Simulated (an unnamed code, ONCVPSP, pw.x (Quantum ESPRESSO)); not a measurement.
# hydrogen (H): does the ONCV potential hold in the solid?

ONCVPSP 4.0.1.1 (patched build) input, shortened (lines: element, Z, core and valence counts, functional; n l f; lmax; l rc ep ncon nbas qcut; lloc lpopt rc5 dvloc0; l nproj debl; icmod fcfact rcfact), LDA (Perdew-Wang 92), scalar-relativistic:

```
  H 1.00    0    1  -001012      upf
    1    0    1.00
    1
    0    1.25    0.00    4    8    5.50
    1    1.35    0.12    3    6    7.10
    0    5    1.25    0.00
    0    0    1.20
    1    1    3.60
    0    0.00    0.00
```

Atomic tests: cutoffs needed: 12 Ha and 30 Ha (the cutoffs (Ha) at which the residual kinetic energy of the hardest occupied pseudo-wave falls to 1 and 0.1 mHa per electron); ghost test: no bound ghost flagged; no localised positive-energy state flagged.

Crystal test: bcc H in pw.x 7.5, no spin, 18³ k-points, Fermi–Dirac smearing 0.01 Ry, cutoffs 70/280 Ry. The reference is all-electron LAPW (unnamed code) with the same functional, mesh and smearing; V0 and B0 come from Birch–Murnaghan fits to the pressures at five volumes. Errors are pseudo minus all-electron; Δ is the rms difference of the E(V) curves that follow from these fits, minima aligned, over ±6 % about the mean V0. Mesh and smearing are coarse, so the numbers serve the comparison and aren't converged zero-temperature values; the lattice is a test structure that the element need not adopt.

All-electron: a0 = 1.799 Å (V0 = 2.91 Å³/atom), B0 = 114.6 GPa.

**Question.** How far does the potential miss the all-electron equation of state?

**Answer.** mean pressure error (GPa): +1.27; a0 (Å): 1.806; a0 error (%): +0.39; B0 error (%): -0.2; Δ (meV/atom): 0.8.

| V (Å³/atom) | P all-electron (GPa) | P pseudo (GPa) |
| --- | --- | --- |
| 2.825 | 3.54 | 5.01 |
| 2.900 | 0.40 | 1.76 |
| 2.974 | -2.42 | -1.15 |
| 3.048 | -4.95 | -3.77 |
| 3.123 | -7.22 | -6.13 |

**Question.** At the middle volume, how do free energy and pressure move when the wave cutoff is lowered (ecutrho kept at four times it)?

**Answer.**

| cutoff (Ry) | shift of F (meV/atom) | shift of P (GPa) |
| --- | --- | --- |
| 32 | +4.3 | -0.64 |
| 42 | +2.4 | +0.19 |
| 56 | +1.2 | -0.12 |

The run at the middle volume (195 k-points, 3 iterations) took about 1.4 s on one core of a shared host (Neoverse-V1, 32 threads, 247 GiB, load 10).
